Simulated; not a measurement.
Computed with DFT PBE, scalar-relativistic, plane waves, PAW. Settings: cutoff 420 eV, Γ-centred meshes spaced at most about 0.3 Å⁻¹, and about 0.25 Å⁻¹ or finer for metals (2π included), Gaussian smearing. No spin polarisation.

These are static total energies at zero pressure.

Two relaxed structures of Al3BN2:

1.

Space group P-1 (No. 2). a = 4.486 Å, b = 4.585 Å, c = 8.459 Å, α = 94.51°, β = 95.49°, γ = 98.29°
```tsv
atom	site	symmetry	x	y	z
Al	2i	1	0.8340	0.1920	0.2048
Al	2i	1	0.8526	0.7262	0.4505
Al	2i	1	0.2150	0.3228	0.9636
B	2i	1	0.4201	0.5298	0.3043
N	2i	1	0.5056	0.4046	0.1534
N	2i	1	0.8864	0.5289	0.6525
```

2.

Space group C2/m (No. 12). a = 5.191 Å, b = 9.103 Å, c = 5.304 Å, α = 90.00°, β = 97.02°, γ = 90.00°
| atom | site | symmetry | x | y | z |
| --- | --- | --- | --- | --- | --- |
| Al | 4i | m | 0.3993 | 0.0000 | 0.7289 |
| Al | 8j | 1 | 0.8104 | 0.2000 | 0.7507 |
| B | 4i | m | 0.9740 | 0.0000 | 0.6501 |
| N | 4h | 2 | 0.0000 | 0.3333 | 0.5000 |
| N | 4g | 2 | 0.0000 | 0.3411 | 0.0000 |

Question: Which form is favoured at zero pressure, and by what margin per atom?

Answer: Cell 1 is lower, by 67 meV/atom. Cell 1 has space group P-1 (No. 2), 14.2 Å³/atom and a gap of 0.29 eV on its mesh; cell 2 has space group C2/m (No. 12), 10.4 Å³/atom and no gap. Counting B or N atoms around Al (for each partner element, those within 1.25 times its shortest distance or 1.15 times the sum of covalent radii, where it is the nearest in units of that sum or under 1.3; a plus sign parts groups by distance over the sum of covalent radii; a slash parts the counts of unlike sites), cell 1 has Al 2/3+1 and cell 2 has Al 5/5+1. Cell 2 holds B–B pairs (shortest 1.65 Å); in cell 1 the shortest B–B distance is 3.36 Å. The lower one is the more open, so pressure narrows the difference. Origin: cell 1 and cell 2, each invented, then shaken at random and relaxed again. The lowest form computed isn't among them: it has space group P-3m1 (No. 164), 9.3 Å³/atom and lies 213 meV/atom below the best shown.

Kohn–Sham gaps at this level usually fall short of measured ones. Cells relaxed within their symmetry can be saddle points. Some candidate types were left out of the draw beforehand, so a known form may be missing.
